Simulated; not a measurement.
Piezoelectric tensor of BeH$_{2}$

These are results of an electronic-structure code, DFT PBE, scalar-relativistic, plane waves, PAW, not measurements. Plane waves to 420 eV; Γ-centred k mesh 6×6×2; fixed occupations. No spin polarisation.

The cell, relaxed at this level:
```
CELL_PARAMETERS angstrom
2.02431 -3.60616 0.00020
2.02431 3.60616 0.00020
-0.00282 0.00000 13.73764
ATOMIC_POSITIONS crystal
Be 0.31478 0.68794 0.15581
Be 0.68794 0.31478 0.65581
Be 0.99030 0.01515 0.40681
Be 0.01515 0.99030 0.90681
Be 0.31491 0.68794 0.34410
Be 0.68794 0.31491 0.84410
Be 0.01516 0.99019 0.59310
Be 0.99019 0.01516 0.09310
H 0.14751 0.55397 0.24996
H 0.32400 0.02453 0.12586
H 0.69783 0.77895 0.16004
H 0.08124 0.39908 0.08719
H 0.55397 0.14751 0.74996
H 0.77895 0.69783 0.66004
H 0.39908 0.08124 0.58719
H 0.02453 0.32400 0.62586
H 0.08150 0.39912 0.41272
H 0.69799 0.77903 0.33982
H 0.32415 0.02449 0.37410
H 0.84865 0.84867 0.49995
H 0.02449 0.32415 0.87410
H 0.39912 0.08150 0.91272
H 0.77903 0.69799 0.83982
H 0.84867 0.84865 0.99995
```

The structure comes from a generated guess, relaxed at this level; another structure or a mixture of phases may lie lower.

(1) Give the relaxed-ion proper piezoelectric stress tensor e_iJ (C/m², Voigt columns xx yy zz yz xz xy).

(2) With the elastic constants (GPa, Voigt order)
```
52.4  2.6 -4.9  0.0  0.0  0.0
 2.6 47.6 10.0  0.0  0.0  0.0
-4.9 10.0 53.4  0.0  0.0  0.0
 0.0  0.0  0.0 21.9  0.0  0.0
 0.0  0.0  0.0  0.0 17.1  0.0
 0.0  0.0  0.0  0.0  0.0 18.7
```
find the strain coefficients d = e·C⁻¹ (pC/N).

## Answers

(1)
```
x   -0.019  0.020  0.009  0.000  0.000  0.000
y    0.000  0.000  0.000  0.000  0.000  0.048
z    0.000  0.000  0.000  0.000  0.000  0.000
```
Signs follow the orientation of the cell as given.

(2)
```
x   -0.38  0.42  0.06  0.00  0.00  0.00
y    0.00  0.00  0.00  0.00  0.00  2.54
z    0.00  0.00  0.00  0.00  0.00  0.00
```

Cost: the PBE elastic-constant run behind this (24 atoms in its input) took 16 min of wall time on one thread of AMD EPYC 7R43 (Zen 3), with a peak memory of 0.61 GiB. The command was `dft run input.yaml --threads 1 --pin off --max-ram 2560MiB --backend cpu --events-out ev --progress --plain --runs-dir out`. The host was shared, and the program was a development build.
